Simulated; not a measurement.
# GaAs: the cost of one run

Program: an electronic-structure code. Level of theory: DFT PBE+D3(BJ), scalar-relativistic, plane waves, PAW. These are calculated values, not measurements.

9 further runs of the same task are left out: 9 set aside as unsound or not needed. Runs told in other sessions of the task aren't counted.

## Step 1: The system as given

It takes space group P1 (No. 1, triclinic). The conventional cell has a = 4.024 Å, b = 4.024 Å, c = 18.675 Å, α = 90.00°, β = 90.00°, γ = 120.00°. Around Ga (site symmetry 1) lie 3 As at 2.40 Å. Around As (site symmetry 1) lie 3 Ga at 2.40 Å.

As a file:

```xyz
4
Lattice="4.0242 0.0000 0.0000 -2.0121 3.4850 0.0000 0.0000 0.0000 18.6752" Properties=species:S:1:pos:R:3 pbc="T T T"
Ga    0.0000    2.3233    5.0876
As    2.0121    1.1617    4.5000
Ga    1.5649    1.9361    9.8652
As   -0.4471    3.0978    9.2776
```

This is the geometry of the first run shown, built on a cell relaxed beforehand with the same method.

## Step 2: What is varied

Atoms count from 1 in the order of the input.

The upper layer of a bilayer is slid over the lower one; relaxed at each slide: nothing; the origin of the map has As4 above Ga1; the distance between the facing planes is held at 4.19 Å.

First coordinate, slide of the upper layer along the first cell vector, from As4 above Ga1: 9 values from 0.000 to 0.889, periodic. Second coordinate, slide of the upper layer along the second cell vector, from As4 above Ga1: 9 values from 0.000 to 0.889, periodic.

Nothing else is relaxed. Points are written as (first, second).

The two vectors of the plane (Å): (4.024, 0.000, 0.000); (-2.012, 3.485, 0.000).

## Step 3: The run at (0/9, 2/9) of the map's two axes

The cell repeats along c, and a dipole correction in the vacuum removes the field between the copies.

Input file input.yaml:

```yaml
crystal:
  lattice:
    - [4.0241507464, 0.0, 0.0]
    - [-2.0120753732, 3.4850167751, 0.0]
    - [0.0, 0.0, 18.675206461]
  atoms:
    - { symbol: Ga, position: [0.3333333333, 0.6666666667, 0.2724255414] }
    - { symbol: As, position: [0.6666666667, 0.3333333333, 0.2409611915] }
    - { symbol: Ga, position: [0.6666666667, 0.5555555556, 0.528251534] }
    - { symbol: As, position: [0.3333333333, 0.8888888889, 0.4967871841] }
basis:
  ecutwfc: 420
kpoints:
  mp_grid: { grid: [9, 9, 1] }
hamiltonian:
  xc: pbe
  pseudopotentials: { kind: paw, paw: { folder: soft_1 } }
  dispersion: d3bj
scf:
  occupations: { method: gaussian, width: 0.05 }
output:
  forces: true
  eigenvalues: true
efield:
  axis: 3
  dipole_correction: true
  ramp_width: 0.04
```

Run with:

```console
$ dft run input.yaml --threads 1 --pin off --max-ram 3072MiB --backend cpu --events-out ev --progress --plain --runs-dir out
```

What time and memory should one allow on 1 thread of Arm Neoverse V1, shared host?

About 48 s, with a peak of 0.57 GiB.
